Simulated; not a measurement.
## 201Hg nuclear quadrupole resonance in HgTe

Cell: a Materials Project structure (computed, not necessarily an observed phase) whose atoms were relaxed with PBE, the cell held.

Space group P3_121 (No. 152); a = 4.6554, c = 10.4232 Å, γ = 120.00°.

| site | Wyckoff | site symmetry | x | y | z |
| --- | --- | --- | --- | --- | --- |
| Hg | 3a | .2. | 0.3288 | 0.3288 | 0.0000 |
| Te | 3b | .2. | 0.4781 | 0.4781 | 0.5000 |

One atom of each set is listed.

Level of theory: DFT, r2SCAN, plane waves and PAW, scalar-relativistic, 500 eV cutoff, Γ-centred 8×8×4 k-points, Fermi–Dirac smearing 0.01 eV.

201Hg: I = 3/2, Q = 387.0 mb (year-2017 value). Static lattice, zero field.

Task: Predict the zero-field 201Hg lines of each site.

Result: For I = 3/2 there is one line, ν = (|C_Q|/2)(1 + η²/3)^½.

```csv
site,atoms,V_zz (10²¹ V/m²),C_Q (MHz),η,line frequencies (MHz)
Hg,3,-44.4,-416,0.09,208.1
```

At Hg V_zz points along the line of its two bonds (within 1°).

Spin–orbit coupling is left out, which by the program's warning shifts gradients at and beside heavy atoms such as Hg by some per cent, and by up to a factor of two.

Hardware: 1 thread of Arm Neoverse V2 (aarch64; 8 cores open to the job, memory cap 3.0 GiB, no GPU), a shared host with a load of 0.5 a core. Wall time 1.8 min, CPU time 1.8 min, peak memory 0.96 GiB.
